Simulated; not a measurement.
Theory: DFT PBE, scalar-relativistic, plane waves, PAW. Cutoff 420 eV, Γ-centred meshes of about 0.25 Å⁻¹ or finer for metals and 0.3 Å⁻¹ for insulators (2π included), Gaussian smearing. No spin polarisation.

These are static total energies at zero pressure.

Two forms of Ta5Si2Pd were relaxed alike.

A.

```
Ta Si Pd
1.0
     3.39944    0.00000    0.00000
     0.00000    3.39944    0.00000
     0.00000    0.00000   11.52771
Ta Si Pd
5 2 1
Direct
  0.50000 0.50000 0.64003
  0.00000 0.00000 0.50000
  0.50000 0.50000 0.87397
  0.50000 0.50000 0.12603
  0.50000 0.50000 0.35997
  0.00000 0.00000 0.24691
  0.00000 0.00000 0.75309
  0.00000 0.00000 0.00000
```

B.

```
Ta Si Pd
1.0
    -5.07058    5.07058    2.57442
     5.07058   -5.07058    2.57442
     5.07058    5.07058   -2.57442
Ta Si Pd
10 4 2
Direct
  0.72565 0.57699 0.30264
  0.07699 0.22565 0.30264
  0.92301 0.77435 0.69736
  0.27435 0.42301 0.69736
  0.77435 0.07699 0.85133
  0.42301 0.72565 0.14867
  0.25000 0.75000 0.50000
  0.75000 0.25000 0.50000
  0.57699 0.27435 0.85133
  0.22565 0.92301 0.14867
  0.83643 0.33643 0.17286
  0.16357 0.66357 0.82714
  0.66357 0.83643 0.50000
  0.33643 0.16357 0.50000
  0.25000 0.25000 0.00000
  0.75000 0.75000 0.00000
```

**Question.** Which is lower in energy, and by how much?

**Answer.** B is lower, by 195 meV/atom. A has space group P4/mmm (No. 123), 16.7 Å³/atom and no gap on its mesh; B has space group I4/mcm (No. 140), 16.5 Å³/atom and no gap. In A, Ta on a site of symmetry 4mm is surrounded by 1 Ta at 2.70 Å, 4 Si at 2.73 Å, 4 Ta at 2.90 Å, 1 Ta at 3.23 Å and 4 Ta at 3.40 Å; Si has 9 Ta at 2.73–2.92 Å, 1 Pd at 2.85 Å and 4 Si at 3.40 Å; around Pd lie 8 Ta at 2.81 Å, 2 Si at 2.85 Å and 4 Pd at 3.40 Å; 2 more sites not described. In B, Ta on a site of symmetry m has 2 Si at 2.69–2.71 Å, 2 Pd at 2.74 Å, 1 Ta at 2.83 Å, 2 Si at 2.94 Å, 4 Ta at 3.01–3.16 Å and 4 Ta at 3.34–3.42 Å; Si is surrounded by 6 Ta at 2.68–2.71 Å and 4 Ta at 2.94 Å; Pd has 2 Pd at 2.57 Å and 8 Ta at 2.74 Å; 1 more site not described. Both come from trial cells of a structure search.

These runs have no spin–orbit coupling, which can matter for Ta. Trial moments fell under 0.15 μB along the way in P4/mmm and I4/mcm; another start might hold them. Cells relaxed within their symmetry can be saddle points.

Wall-clock times with 8 to 16 atoms in the input, where recorded: PBE single point (2 runs), 29 to 83 s each; PBE cell relaxation (2 runs), 3 to 7.8 min each. They ran on one thread of Intel Xeon Platinum 8375C (Ice Lake). Launch command: `dft run input.yaml --threads 1 --pin off --max-ram 2560MiB --backend cpu --events-out ev --progress --plain --runs-dir out`. This isn't a like-for-like benchmark. The hosts were shared, so the times are rough. The program was a development build.
